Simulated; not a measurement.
All numbers below come from DFT PBE, scalar-relativistic, plane waves, PAW, and for the lanthanide a 4f-in-core norm-conserving potential. All cells share a 660 eV cutoff and Γ-centred k meshes spaced at most about 0.3 Å⁻¹ (about 0.25 or finer for metals, 2π included). No spin polarisation.

All energies are static (0 K, no zero-point motion).

Two relaxed structures of PrS₂:

A.

Space group P2_1/c (No. 14). a = 8.211 Å, b = 4.082 Å, c = 8.125 Å, α = 90.00°, β = 90.08°, γ = 90.00°
```csv
atom,site,symmetry,x,y,z
Pr,4e,1,0.2242,0.2890,0.8709
S,4e,1,0.8671,0.2607,0.8745
S,4e,1,0.4974,0.6551,0.3923
```

B.

Space group Cmcm (No. 63). a = 3.890 Å, b = 21.172 Å, c = 3.899 Å, α = 90.00°, β = 90.00°, γ = 90.00°
```csv
atom,site,symmetry,x,y,z
Pr,4c,m2m,0.5000,0.6427,0.7500
S,4c,m2m,0.5000,0.9005,0.7500
S,4c,m2m,0.0000,0.7500,0.7500
```

Question: Which is lower in energy, and by how much?

Answer: A is lower, by 193 meV/atom. A has space group P2_1/c (No. 14), 22.7 Å³/atom and a gap of 0.36 eV on its mesh; B has space group Cmcm (No. 63), 26.8 Å³/atom and no gap. Counting S atoms around Pr (those within 1.25 times the shortest such distance or 1.15 times the sum of covalent radii, 1.27 where that leaves under three), A has Pr 9 and B has Pr 8. A holds S–S pairs (shortest 2.16 Å); in B the shortest S–S distance is 2.75 Å. Origin: A, reached from a cell as deposited in COD, among other starts; B, invented.

Weakly bound directions are ill-defined at this level, which has no dispersion term (Cmcm), and this can change margins and order among such cells. Kohn–Sham gaps at this level usually fall short of measured ones. Cells relaxed within their symmetry can be saddle points.

The lanthanide is trivalent by construction, without f bands, f moments or other valences.
